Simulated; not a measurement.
This log comes from an electronic-structure code, run on In3AsN2, ordered on the zincblende lattice (P3m1) with 6 atoms a cell. Cell and atoms come from a relaxation with r2SCAN.

The cell:
```cif
data_structure
_symmetry_space_group_name_H-M 'P 1'
_symmetry_Int_Tables_number 1
_cell_length_a 3.7420
_cell_length_b 3.7420
_cell_length_c 9.5404
_cell_angle_alpha 90.000
_cell_angle_beta 90.000
_cell_angle_gamma 120.000
_cell_volume 115.69
loop_
_atom_site_label
_atom_site_type_symbol
_atom_site_fract_x
_atom_site_fract_y
_atom_site_fract_z
_atom_site_occupancy
N1 N 0.00000 0.00000 0.02090 1
N2 N 0.33333 0.66667 0.31394 1
As1 As 0.66667 0.33333 0.65640 1
In1 In 0.33333 0.66667 0.08585 1
In2 In 0.66667 0.33333 0.37764 1
In3 In 0.00000 0.00000 0.79527 1
```

What the program printed (shortened):
```
scf.n_extra_bands = 5 over 32 filled bands (N_el = 64.0): the run solves 37 bands
Pseudopotential: N, paw, valence charge 5, recommended cutoff 500 eV (meta_gga)
Pseudopotential: As, paw, valence charge 15, recommended cutoff 500 eV (meta_gga)
Pseudopotential: In, paw, valence charge 13, recommended cutoff 500 eV (meta_gga)
Functional definition: r2SCAN
Crystal: 6 atoms, lattice volume = 115.689 Å³
Basis set: ecut = 500 eV, 2891 PW (Γ)
Bands: 37, of which v1, the nominal top of the filled ones, is band 32 counted from 1 (31 counted from 0)
Symmetry: 6 space group operations
Space group: P3m1 (ITA 156)
k-points: 69 of 576 (time reversal used)
preconditioner: auto → LDOS  [σ=0.020 eV  ℏωp=25.4 eV  β→1.0]
SCF converged after 9 iterations
Free energy (F): -22469.517792 eV
Internal energy: -22469.515800 eV  (E = F + TS)
E sigma→0 (E₀):  -22469.516796 eV
Entropy (-TS):   -0.001992 eV (-0.332 meV/atom)
Fermi energy:    9.829324 eV
--- Per-component energies (eV) ---
  E_band       = -346.710811
  E_kinetic    = 1090.409639
  E_local      = -5763.207569
  E_nonlocal   = 527.654149
  E_hartree    = 2548.707373
  E_xc         = -793.253047
  E_vxc        = -569.166849
  E_paw        = -14664.062649
  E_vpaw       = -765.697314
  E_vtau       = 35.881582
  E_ewald      = -5417.143847
  E_core_change = 1.380101
  E_smearing   = -0.001992
--- Forces (eV/Å), atoms counted from 1 ---
  atom   1  N       0.00000      0.00000    -0.00289
  atom   2  N       0.00000      0.00000    -0.00223
  atom   3  As      0.00000      0.00000    -0.00022
  atom   4  In      0.00000      0.00000      0.00213
  atom   5  In      0.00000      0.00000      0.00040
  atom   6  In      0.00000      0.00000      0.00269
--- Stress (GPa, compression-positive) ---
        0.001652       0.000000       0.000000
        0.000000       0.001652       0.000000
        0.000000       0.000000      -0.014192
  P = ⅓ Tr σ = -0.0036 GPa (-0.036 kbar)
--- Band table (eV; the first three rows and the last of 69) ---
  k-point 0: bands = […, 7.2714, 7.7090, 7.7090, 7.7402, 8.1474, 10.3370, 10.3370, 10.4363, 12.8686, 14.4173, …]
  k-point 1: bands = […, 7.2647, 7.2647, 7.7184, 7.7184, 8.8565, 10.2600, 10.3306, 10.3306, 12.8446, 14.4755, …]
  k-point 2: bands = […, 7.2584, 7.2584, 7.7276, 7.7276, 9.4174, 9.9283, 10.3242, 10.3242, 12.8210, 14.5572, …]
  k-point 68: bands = […, 5.2281, 5.3508, 6.1084, 6.3240, 6.5444, 6.8325, 12.4148, 12.5130, 12.8927, 13.6621, …]
```

Levels at the listed points, from bands.tsv (eV from the Fermi energy, bands near the gap, counted from 0):
```tsv
# k_distance	band_27	band_28	band_29	band_30	band_31	band_32	band_33	band_34	band_35
# fermi_ev = 9.829324
# [0, 0, 0] at k_distance = 0.000000
# [0.5, 0, 0] at k_distance = 0.969440
# [0.3333333333, 0.3333333333, 0] at k_distance = 1.529146
# [0, 0, 0.5] at k_distance = 2.695987
# [0.5, 0, 0.5] at k_distance = 3.665427
# [0.3333333333, 0.3333333333, 0.5] at k_distance = 4.225133
# [0.1, 0.1, 0] at k_distance = 5.075101
# [0, 0.1666666667, -0.25] at k_distance = 5.312477
# levels_relative_to = fermi_ev
0.000	-2.120	-2.120	-2.089	-1.682	0.508	0.508	0.607	3.039	4.588
0.969	-3.768	-3.361	-3.204	-2.982	-1.149	0.913	2.072	2.537	2.938
1.529	-4.862	-4.149	-3.240	-2.766	-2.579	2.210	2.307	2.762	3.726
2.696	-2.571	-2.102	-2.102	-0.412	0.099	0.495	0.495	2.992	4.728
3.665	-4.033	-3.744	-3.063	-2.276	-1.101	0.897	1.810	2.181	3.300
4.225	-4.479	-3.721	-3.505	-3.285	-2.997	2.585	2.684	3.063	3.833
5.075	-2.914	-2.458	-1.939	-1.573	-0.215	-0.135	1.709	3.192	4.760
5.312	-2.917	-2.350	-2.327	-1.507	-0.023	0.140	1.329	3.259	4.533
```
In order the rows are Γ, M, K, A, L, H, K–Γ (0.70), (0, 1/6, -1/4).

Q: Which of these blocks stood in the input: relax, gw, phonons, dielectric, magnetization (spin_orbit)?

A: None of them. A single point prints forces and stress when the output block asks for them.

Q: Which k mesh was typed?

A: 12×12×4, Γ-centred. Other answers can fit too; this one was computed.

Q: How were the bands filled?

A: With smearing of width σ = 0.02 eV (Fermi-Dirac in this run).

r2SCAN gives no gap: the lowest nominally empty band dips 0.64 eV below the top of the last filled one (its bottom at K–Γ (0.70 of the way from K), the top at Γ), so the cell is a metal or semimetal at this level.

Command: `dft run input.yaml --threads 4 --pin off --max-ram 6451MiB --backend cpu --events-out ev --progress --plain --runs-dir out`. It took 21 s on 4 threads of Arm Neoverse V1, on a shared host, load about 0.4 per core; peak host memory 0.79 GiB.

Spin-unpolarised throughout. Whether this structure exists isn't addressed.

Spin-orbit coupling is left out, which matters wherever the heavy atoms make up the band edges.

Where bands overlap, v1 and c1 are numbered by the electron count and aren't everywhere filled or empty.
